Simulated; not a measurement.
All numbers below come from DFT PBE, scalar-relativistic, plane waves, PAW. Settings: cutoff 420 eV, Γ-centred meshes spaced at most about 0.3 Å⁻¹, and about 0.25 Å⁻¹ or finer for metals (2π included), Gaussian smearing. No spin polarisation.

Temperature and zero-point effects are left out.

Task: Which of these relaxed structures of SiF₅ is the lowest in energy?
1.

```
CELL_PARAMETERS angstrom
8.22614 0.00000 0.00000
-4.11307 7.12404 0.00000
0.00000 0.00000 5.02359
ATOMIC_POSITIONS crystal
Si 0.66667 0.33333 0.45007
Si 0.33333 0.66667 0.54993
F 0.77111 0.22889 0.55316
F 0.45779 0.22889 0.55316
F 0.77111 0.54221 0.55316
F 0.66667 0.33333 0.13557
F 0.00000 0.00000 0.14080
F 0.00000 0.00000 0.85920
F 0.22889 0.45779 0.44684
F 0.22889 0.77111 0.44684
F 0.54221 0.77111 0.44684
F 0.33333 0.66667 0.86443
```

2.

```
CELL_PARAMETERS angstrom
-3.71858 3.71858 1.81227
3.71858 -3.71858 1.81227
3.71858 3.71858 -1.81227
ATOMIC_POSITIONS crystal
Si 0.00000 0.00000 0.00000
F 0.91701 0.20683 0.12384
F 0.79317 0.91701 0.71018
F 0.08299 0.79317 0.87616
F 0.20683 0.08299 0.28982
F 0.50000 0.50000 0.00000
```

Result: 1. The other, cell 2, lies 208 meV/atom higher. Forms: cell 1 P-3m1; cell 2 I4/m. Counting F atoms around Si (those within 1.25 times the shortest such distance or 1.15 times the sum of covalent radii; a plus sign parts nearer from farther groups): cell 1 has Si 4; cell 2 has Si 4+2. Cell 1 holds F–F pairs (shortest 1.41 Å); in cell 2 the shortest F–F distance is 2.34 Å. Both come from invented guesses.

No dispersion correction is applied, so the spacing and binding between layers, chains or molecules are poorly described (P-3m1, I4/m), and this can change margins and order among such cells. In I4/m an odd number of electrons in the primitive cell allows no gap without spin; a larger cell or a magnetic state could open one. A magnetic state wasn't ruled out in cells without spin, among them I4/m. Cells relaxed within their symmetry can be saddle points. Some candidate types were left out of the draw beforehand, so a known form may be missing.
